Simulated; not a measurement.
Several occupations of a zinc blende lattice at one composition, 4 Ga, 4 In; 8 As. Sites, in fractions of the cell -5.797 5.797 0.000; -5.797 0.000 5.797; 0.000 5.797 5.797 Å:

| cell | sites |
| --- | --- |
| all | As (0.38 0.38 0.38), As (0.38 0.38 0.88), As (0.38 0.88 0.38), As (0.38 0.88 0.88), As (0.88 0.38 0.38), As (0.88 0.38 0.88), As (0.88 0.88 0.38), As (0.88 0.88 0.88), Ga (0.00 0.00 0.00), Ga (0.50 0.00 0.00), In (0.00 0.50 0.00) |
| 1 | Ga (0.50 0.00 0.50), Ga (0.50 0.50 0.00), In (0.00 0.00 0.50), In (0.00 0.50 0.50), In (0.50 0.50 0.50) |
| 2 | Ga (0.00 0.50 0.50), Ga (0.50 0.50 0.50), In (0.00 0.00 0.50), In (0.50 0.00 0.50), In (0.50 0.50 0.00) |
| 3 | Ga (0.00 0.00 0.50), Ga (0.50 0.00 0.50), In (0.00 0.50 0.50), In (0.50 0.50 0.00), In (0.50 0.50 0.50) |

Each was relaxed without symmetry on coarser meshes and computed once more. Method: DFT PBE, scalar-relativistic, plane waves, PAW.

Settings: cutoff 420 eV, Γ-centred mesh 5×5×5 on the computed 16-atom cell, Gaussian smearing of 0.02 eV; no spin polarisation.

Warren–Cowley parameters of the first shell of the sublattice with most elements (negative: unlike neighbours preferred):
```tsv
cell	Ga-In
1	0.00
2	-0.33
3	0.00
```


Forces of up to 0.05 eV/Å remain on the final mesh.

Question: Which occupation is lowest in energy, and by how much?

Answer: Cell 2.
```csv
cell,E − E(lowest) (meV/atom),V (Å³/atom),gap on mesh (eV)
2,0.0,26.56,0.10
1,8.7,26.65,0.12
3,9.0,26.68,0.13
```

The final mesh leaves forces up to 0.05 eV/Å and stresses up to 0.6 GPa: the relaxation ran on a coarser mesh, so the cell's shape, its bonds and its energy belong partly to that mesh.

An odd mesh misses points on the zone edge, so a gap read on it can be too wide.

Cost: 6 runs of about 43 core-minutes in all (earlier runs that led there not counted), on Arm Neoverse V2 (shared hosts).